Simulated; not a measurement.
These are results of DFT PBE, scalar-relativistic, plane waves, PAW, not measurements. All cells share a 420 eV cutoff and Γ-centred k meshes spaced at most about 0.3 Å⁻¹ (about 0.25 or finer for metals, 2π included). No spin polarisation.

Each guess is relaxed in cell and atoms at zero pressure, on a coarse mesh first where it starts far from rest and then on a converged one. The steps can't lower the symmetry of the start, but it can rise. Energies are static (0 K, no zero-point motion).

Two unrelaxed guesses for Cu2Os:

A.

```
CELL_PARAMETERS angstrom
2.93028 0.00000 0.00000
-1.46514 2.53770 0.00000
0.00000 0.00000 12.03869
ATOMIC_POSITIONS crystal
Cu 0.33333 0.66667 0.39072
Cu 0.66667 0.33333 0.60928
Cu 0.66667 0.33333 0.89072
Cu 0.33333 0.66667 0.10928
Os 0.00000 0.00000 0.50000
Os 0.00000 0.00000 0.00000
```

B.

```
CELL_PARAMETERS angstrom
0.00000 2.69440 2.69440
2.69440 0.00000 2.69440
2.69440 2.69440 0.00000
ATOMIC_POSITIONS crystal
Cu 0.25000 0.25000 0.25000
Cu 0.75000 0.75000 0.75000
Os 0.00000 0.00000 0.00000
```

**Question.** Where do they end, and which end is lower?

**Answer.** A ends lower, by 0.82 eV/atom. A: P6_3/mmc at 14.9 Å³/atom → P6_3/mmc at 13.5 Å³/atom; B: Fm-3m at 13.0 Å³/atom → Fm-3m (fluorite type) at 15.8 Å³/atom. Counting all near atoms (those within 1.25 times the shortest distance at each site; a plus sign parts nearer from farther groups), the end of A has Cu 10, Os 12 and the end of B has Cu 4+6, Os 8. End of A. Conventional cell: a = 2.629 Å, c = 13.575 Å. Cu has 1 Cu at 2.40 Å, 6 Cu at 2.63 Å and 3 Os at 2.67 Å; around Os lie 6 Os at 2.63 Å and 6 Cu at 2.67 Å. End of B. Conventional cell: a = 5.741 Å. Cu has 4 Os at 2.49 Å and 6 Cu at 2.87 Å; around Os lie 8 Cu at 2.49 Å.

Cells without such a test can be saddle points. Shaken at random and relaxed again, the end of A falls into a cell with space group R-3m (No. 166), 112 meV/atom lower and the lowest form computed, so it is a saddle point or a shallow minimum. Even the lowest of the cells shown lies +0.36 eV/atom against the elements. Spin–orbit coupling, which can matter for Os, is left out. Some types were kept out of the candidates beforehand, so the set may lack a known form.
